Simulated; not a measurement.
**CaPd3O4: a short molecular-dynamics run**

Aim: set CaPd3O4 (a distorted structure, 16 atoms, not relaxed) in motion for 30 steps of 0.5 fs under a Langevin thermostat at 300 K, and see how temperature, energy and positions respond.

Method: DFT PBE, plane waves, PAW, scalar-relativistic, no spin polarisation.

## 1. Starting point

The cell holds 16 atoms (Ca2O8Pd6): a = 5.650 Å, b = 5.736 Å, c = 5.845 Å, α = 89.68°, β = 89.57°, γ = 89.73°.

As a file:

```cif
data_structure
_symmetry_space_group_name_H-M 'P 1'
_symmetry_Int_Tables_number 1
_cell_length_a 5.6501
_cell_length_b 5.7355
_cell_length_c 5.8450
_cell_angle_alpha 89.679
_cell_angle_beta 89.567
_cell_angle_gamma 89.729
_cell_volume 189.40
loop_
_atom_site_label
_atom_site_type_symbol
_atom_site_fract_x
_atom_site_fract_y
_atom_site_fract_z
_atom_site_occupancy
Ca1 Ca 0.98012 0.02338 0.04710 1
Ca2 Ca 0.48446 0.50268 0.53467 1
Pd1 Pd 0.24303 0.01148 0.53574 1
Pd2 Pd 0.48738 0.74036 0.00199 1
Pd3 Pd 0.77393 0.99033 0.51551 1
Pd4 Pd 0.51551 0.28826 0.99976 1
Pd5 Pd 0.03229 0.45276 0.78014 1
Pd6 Pd 0.02100 0.53129 0.29167 1
O1 O 0.25819 0.25116 0.22026 1
O2 O 0.26706 0.72047 0.74977 1
O3 O 0.74851 0.78836 0.23943 1
O4 O 0.75132 0.25686 0.73465 1
O5 O 0.77731 0.77135 0.77498 1
O6 O 0.73933 0.28717 0.20825 1
O7 O 0.24846 0.25363 0.75192 1
O8 O 0.27743 0.71227 0.29636 1
```

## 2. Dynamics

Input file input.yaml:

```yaml
crystal:
  lattice:
    - [5.650031, 0.013456, 0.021707]
    - [0.013456, 5.735482, 0.016176]
    - [0.021707, 0.016176, 5.844896]
  atoms:
    - { symbol: Ca, position: [0.980117, 0.02338, 0.047102] }
    - { symbol: Ca, position: [0.484457, 0.502684, 0.534666] }
    - { symbol: Pd, position: [0.243034, 0.011476, 0.53574] }
    - { symbol: Pd, position: [0.487377, 0.740359, 0.001994] }
    - { symbol: Pd, position: [0.773931, 0.990329, 0.51551] }
    - { symbol: Pd, position: [0.515512, 0.288257, 0.999759] }
    - { symbol: Pd, position: [0.032295, 0.452761, 0.780142] }
    - { symbol: Pd, position: [0.021001, 0.531286, 0.291668] }
    - { symbol: O, position: [0.258191, 0.251164, 0.220261] }
    - { symbol: O, position: [0.267056, 0.720469, 0.749772] }
    - { symbol: O, position: [0.748506, 0.788362, 0.239434] }
    - { symbol: O, position: [0.751322, 0.25686, 0.734651] }
    - { symbol: O, position: [0.777315, 0.771347, 0.774979] }
    - { symbol: O, position: [0.739334, 0.28717, 0.208251] }
    - { symbol: O, position: [0.248455, 0.253626, 0.751916] }
    - { symbol: O, position: [0.277433, 0.712272, 0.296362] }
kpoints:
  mp_grid: { grid: [3, 3, 3] }
magnetization:
  spin_polarized: false
scf:
  occupations: { method: methfessel_paxton, width: 0.1 }
  mixing: { preconditioner: kerker }
hamiltonian:
  pseudopotentials: { kind: paw }
  xc: pbe
basis:
  ecutwfc: 420
md:
  timestep: 0.5
  n_steps: 30
  ensemble: nvt_langevin
  temperature: 300.0
  initial_velocities: maxwell_boltzmann
  seed: 442894
```

Launch:

```sh
$ dft run input.yaml --threads 2 --pin off --max-ram 2560MiB --backend cpu --events-out ev --progress --plain --runs-dir out
```

Before running it: what results should come out? Wanted: temperature, first and last step; temperature, second half; potential energy, second half; mean square displacement, second half.

**Answer**, as computed:

```
                             quantity                             value
                               length                30 steps of 0.5 fs
     temperature, first and last step                    281 and 1673 K
             temperature, second half  mean 1522 K, from 1183 to 1689 K
        potential energy, second half      -183 meV/atom from the start
mean square displacement, second half    O 0.017, Ca 0.005, Pd 0.002 Å²
```

**Reading.** Against a set 300 K the second half averages 1522 K, going from 1183 to 1673 K over that half; the potential energy of that half lies 183 meV/atom under the start, so the atoms have moved to lower-lying arrangements, and the energy set free heats the cell. The farthest move is 0.31 Å, against a mean nearest distance of 1.9 Å at the start: no atom has changed site so far. Settings off the usual here: scf.mixing.preconditioner, scf.occupations.method. A run of 15 fs with 16 atoms shows the motion but fixes no equilibrium value.

The run behind this (16 atoms in its input) took 6.1 min of wall time on 2 threads of Arm Neoverse V2, with a peak memory of 0.74 GiB. The host was shared with other jobs. The program was a development build.
